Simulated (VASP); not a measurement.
Wanted: the native input for a VASP 6.6.1 run.

* Task: relaxation of cell and atoms
* Functional: LDA
* Potentials or basis: VASP PAW LDA potentials, release 64 (In_d, Ga_d, As)
* Cutoff: 600 eV
* k mesh: 6 × 6 × 6
* Occupations: gaussian, width 0.03 eV
* Spin: no spin polarisation
* Further INCAR settings: ALGO = Normal; EDIFF = 1e-06; IBRION = 2; EDIFFG = -0.01; NSW = 90; ISIF = 3

The structure of InGaAs2 lies in POSCAR:

```
InGaAs2
1.0
   -5.8448500000      5.8448500000      0.0000000000
   -5.8448500000      0.0000000000      5.8448500000
    0.0000000000      5.8448500000      5.8448500000
In Ga As
4 4 8
Direct
    0.0000000000      0.0000000000      0.0000000000
    0.5000000000      0.0000000000      0.0000000000
    0.0000000000      0.5000000000      0.0000000000
    0.5000000000      0.0000000000      0.5000000000
    0.0000000000      0.0000000000      0.5000000000
    0.5000000000      0.5000000000      0.0000000000
    0.0000000000      0.5000000000      0.5000000000
    0.5000000000      0.5000000000      0.5000000000
    0.8750000000      0.8750000000      0.3750000000
    0.3750000000      0.8750000000      0.3750000000
    0.8750000000      0.3750000000      0.3750000000
    0.8750000000      0.8750000000      0.8750000000
    0.3750000000      0.3750000000      0.3750000000
    0.3750000000      0.8750000000      0.8750000000
    0.8750000000      0.3750000000      0.8750000000
    0.3750000000      0.3750000000      0.8750000000
```

The cell was built by a generator and needn't be a form met in nature.

The input as run:

INCAR

```
SYSTEM = InGaAs2
  ALGO = Normal
  EDIFF = 1E-6
  EDIFFG = -0.01
  ENCUT = 600
  IBRION = 2
  ISIF = 3
  ISMEAR = 0
  LASPH = .True.
  LCHARG = .False.
  LREAL = .False.
  LUSENCCL = .False.
  LWAVE = .False.
  NELM = 80
  NSW = 90
  PREC = Accurate
  SIGMA = 0.03
```

KPOINTS

```
k-points
0
Gamma
  6 6 6
  0 0 0
```

Potentials or basis: VASP PAW LDA potentials, release 64 (In_d, Ga_d, As).

Launch:

```console
$ cat potpaw_LDA.64/In_d/POTCAR potpaw_LDA.64/Ga_d/POTCAR potpaw_LDA.64/As/POTCAR > POTCAR
$ mpirun -np 1 vasp_std > vasp.out
```

Results of the run:

* Relaxed volume: 24.71 Å³/atom
* Relaxed cell: a = 8.240 Å, b = 8.236 Å, c = 8.236 Å, α = 60.08°, β = 59.99°, γ = 59.99°
* Space group after relaxing (to 0.05 Å): Ima2 (No. 46)
* Energy gained by relaxing: 34.1 meV/atom
* Ionic steps: 9
* Pressure after relaxing: 0.0 GPa
* Largest force after relaxing: 0.006 eV/Å
* Band gap on the k mesh: 0.03 eV, direct

Caveat: spin-orbit coupling is left out, which moves the levels of the heavy elements.

Wall time 76 min on 1 × NVIDIA H100 80GB with 1 thread of AMD EPYC 7R13 Processor (Zen 3) (shared host), peak memory 2.6 GiB.
